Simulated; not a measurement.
## Settings compared: AlFe

The command:

```bash
dft run input.yaml --threads 1 --pin off --max-ram 2560MiB --backend cpu --events-out ev --progress --plain --runs-dir out
```

The input file (plane waves):

```yaml
crystal:
  lattice:
    - [2.933822, 0.0, 0.0]
    - [0.0, 2.933822, 0.0]
    - [0.0, 0.0, 2.933822]
  atoms:
    - { symbol: Al, position: [0.0, 0.0, 0.0] }
    - { symbol: Fe, position: [0.5, 0.5, 0.5] }
  symmetry: { tolerance: 0.0003 }
kpoints:
  mp_grid: { grid: [6, 6, 6], shift: [0, 0, 0] }
magnetization:
  spin_polarized: false
scf:
  occupations: { method: fermi_dirac }
hamiltonian:
  pseudopotentials: { kind: paw }
  xc: pbesol
basis:
  ecutwfc: 420
output:
  forces: true
  stress: true
  eigenvalues: true
  write_density: true
  write_potential: true
  elf: true
  volumetric_format: npy
relax:
  max_steps: 40
  cell: {}
```

Origin of the cell: a known structure type with other elements, at an estimated volume, so it need not be a known compound.

The smearing width isn't typed, so it takes its default of 0.1 eV.

Output of this run (shortened):

```
SCF iter   1: F=—  HF=-4974.004435 eV  Δρ=1.75e-2  dr2=4.89e-2
SCF iter   2: F=—  HF=-4973.998800 eV  Δρ=7.51e-3  dr2=9.12e-3
SCF iter   3: F=—  HF=-4973.997662 eV  Δρ=6.45e-4  dr2=5.79e-5
SCF iter   4: F=—  HF=-4973.997616 eV  Δρ=1.49e-4  dr2=3.35e-6
SCF iter   5: F=-4973.997616 eV  HF=-4973.997616 eV  Δρ=1.81e-5  dr2=5.22e-8
SCF iter   6: F=-4973.997616 eV  HF=-4973.997616 eV  Δρ=5.31e-6  dr2=4.27e-9
relax step   1: F+E_penalty+E_count = -4973.997616 eV  Δ(F+E_penalty+E_count) = +0.000e0 eV  max|allowed force component| = 0.0 eV/Å  Δτ_max = 0.0000 Å  P = -15.119 GPa  Ω = 25.252 Å³  (6 SCF […]
relax step   2: F+E_penalty+E_count = -4974.108128 eV  Δ(F+E_penalty+E_count) = -1.105e-1 eV  max|allowed force component| = 0.0 eV/Å  Δτ_max = 0.0000 Å  P = -4.668 GPa  Ω = 23.533 Å³  energy […]
relax step   3: F+E_penalty+E_count = -4974.117054 eV  Δ(F+E_penalty+E_count) = -8.927e-3 eV  max|allowed force component| = 0.0 eV/Å  Δτ_max = 0.0000 Å  P = +0.839 GPa  Ω = 22.839 Å³  energy […]
relax step   4: F+E_penalty+E_count = -4974.117266 eV  Δ(F+E_penalty+E_count) = -2.118e-4 eV  max|allowed force component| = 0.0 eV/Å  Δτ_max = 0.0000 Å  P = -0.002 GPa  Ω = 22.938 Å³  energy […]
relax step   5: F+E_penalty+E_count = -4974.116633 eV  Δ(F+E_penalty+E_count) = +6.336e-4 eV  max|allowed force component| = 0.0 eV/Å  Δτ_max = 0.0000 Å  P = -0.041 GPa  Ω = 22.938 Å³  stress off target by 4.08e-2 GPa […]
SCF 5 converged in 6 iterations: F = -4974.116633 eV  dr2 = 6.59e-14
basis re-selected at this cell: Δ(F+E_penalty+E_count) = +6.336e-4 eV, ΔP = -0.038 GPa vs the last step (what re-selecting the basis moved, of the pressure what is left beyond the Pulay corre […]
SCF converged after 6 iterations
Free energy (F): -4974.116633 eV
Harris-Foulkes:  -4974.116633 eV  (|F-HF|=0.00e0)
Internal energy: -4974.029537 eV  (E = F + TS)
E sigma→0 (E₀):  -4974.073085 eV
Entropy (-TS):   -0.087096 eV (-43.548 meV/atom)
Fermi energy:    14.392851 eV
--- Per-component energies (eV) ---
  E_band       = -238.085058
  E_kinetic    = 384.150691
  E_local      = -2708.825712  (includes V_loc(G=0)·N_el)
  E_nonlocal   = 227.505143
  E_hartree    = 1172.407731
  E_xc         = -159.593524
  E_vxc        = -184.588226  (∫ρ·V_xc dr)
  E_paw        = -1789.535857  (= ΣΔE_a)
  E_vpaw       = -301.143047  (= ΣTr[D̂ρ^β])
  E_aug_tail   = 0.000647  (compensation charges beyond the density's cutoff)
  E_ewald      = -2100.336997
  E_core_change = 0.198341  (= ΣΔE_core)
  E_smearing   = -0.087096  (= −TS)
  Σ components = -4974.116633   (vs F -4974.116633, Δ=0.00e0)
--- Forces (eV/Å), atoms counted from 1 ---
  atom   1  Al     0.000000    -0.000000     0.000000
  atom   2  Fe    -0.000000     0.000000     0.000000
  max |Σ_I F_I| component: 0.0 eV/Å
--- Stress (GPa, compression-positive) ---
       -0.040799       0.000000      -0.000000
        0.000000      -0.040799      -0.000000
       -0.000000      -0.000000      -0.040799
  P = ⅓ Tr σ = -0.0408 GPa (-0.408 kbar)
--- Relaxed structure (4 steps of the walk, 4 accepted, 1 SCFs on fresh bases) ---
  F+E_penalty+E_count = -4974.116633 eV   max|allowed force component| = 0.0 eV/Å   (the final SCF, on the basis selected at the relaxed cell)
  cell:  # Å, volume = 22.9381 Å³
    - [2.841313, 0.0, 0.0]
    - [0.0, 2.841313, 0.0]
    - [0.0, 0.0, 2.841313]
  atoms:
    - { symbol: Al, position: [0.0, 0.0, 0.0] }
    - { symbol: Fe, position: [0.5, 0.5, 0.5] }
```

The same input was run again with these changes:

1. `kpoints.mp_grid.grid` [6, 6, 6] → [3, 3, 3]; `hamiltonian.dispersion` default → d3bj
2. `hamiltonian.hubbard` default → { sites: [{ species: Fe, l: d, u_eff: 6.0 }], double_counting: fll }; `kpoints.mp_grid.shift` [0, 0, 0] → [0.5, 0.5, 0.5]
3. `hamiltonian.xc` pbesol → rpbe; `kpoints.mp_grid.grid` [6, 6, 6] → [9, 9, 9]
4. `basis.ecutwfc` 420 → "300 eV"

| run | end | SCF iterations | volume (Å³/atom) | max force component (eV/Å) | moment (μB) | ΔE(σ→0) (meV/atom) |
| --- | --- | --- | --- | --- | --- | --- |
| base | converged | 30 | 11.47 | 0.000 | – | 0 |
| 1 | converged | 36 | 11.17 | 0.000 | – | – |
| 2 | converged | 37 | 11.65 | 0.000 | – | – |
| 3 | converged | 30 | 12.09 | 0.000 | – | – |
| 4 | converged | 102 | 11.64 | 0.000 | – | 252.77 |

Energies are compared only where functional, datasets, charge and starting cell are the same.

Not properties of the system: run 1 (too coarse or loose: `kpoints.mp_grid.grid` = [3, 3, 3]), run 4 (too coarse or loose: `basis.ecutwfc` = "300 eV").

Caveats of the base run: no spin polarisation, so a magnetic state may lie lower; the k mesh is coarse if the cell is a metal; the relaxation held the start's symmetry, so the end may be a saddle point.

Run 3: forces of this functional can be a tenth off on datasets made under PBE.
Run 4: the cutoff lies below the datasets' advice; the electronic state may be unstable.

The base run ran for 3.3 s on 1 thread of Arm Neoverse V2 (shared host), peak memory 0.28 GiB, from the program's own first density.
